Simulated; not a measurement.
# Structure relaxation of BaGe₃

Theory: DFT PBE, scalar-relativistic, plane waves, PAW. Cutoff 420 eV, Γ-centred k mesh, Gaussian smearing, no spin polarisation in the final step.

The start puts BaGe₃ on the Cu3Au (L1_2) structure type (Pm-3m, No. 221), with Ba in place of Au, Ge in place of Cu, at a guessed volume.

```
CELL_PARAMETERS angstrom
4.69214 0.00000 0.00000
0.00000 4.69214 0.00000
0.00000 0.00000 4.69214
ATOMIC_POSITIONS crystal
Ba 0.00000 0.00000 0.00000
Ge 0.00000 0.50000 0.50000
Ge 0.50000 0.00000 0.50000
Ge 0.50000 0.50000 0.00000
```

Cell and atoms relax at zero pressure; the relaxation can't lower the symmetry of the start.

The zero of energy is the elements' standard structures at the same level; no fitted shifts are applied.

Task: What does it relax into?

Result: It keeps Pm-3m (No. 221). The result has the Cu3Au (L1_2) structure. Conventional cell: a = 4.639 Å. Ba is coordinated by 12 Ge at 3.28 Å; Ge is coordinated by 4 Ba at 3.28 Å and 8 Ge at 3.28 Å.

```xyz
4
Lattice="4.6388 0.0000 0.0000 0.0000 4.6388 0.0000 0.0000 0.0000 4.6388" Properties=species:S:1:pos:R:3 pbc="T T T"
Ba    0.0000    0.0000    0.0000
Ge    0.0000    2.3194    2.3194
Ge    2.3194    0.0000    2.3194
Ge    2.3194    2.3194    0.0000
```

Task: What are its volume, energy, density and gap?

Result: The volume per atom is 24.95 Å³. The density is 5.91 g/cm³. The energy over the elements is -0.06 eV/atom and the gap on the 10×10×10 mesh is 0 eV (a metal).

The final run used a 10×10×10 mesh on its 4-atom cell and 0.10 eV smearing. For metals, differences of a few meV/atom aren't resolved. Symmetry constrained the relaxation, so the result can be a saddle point. The steps took roughly 50 core-seconds in all.

Cost: 2 runs of about 0.81 core-minutes in all, on Arm Neoverse V1 (shared hosts).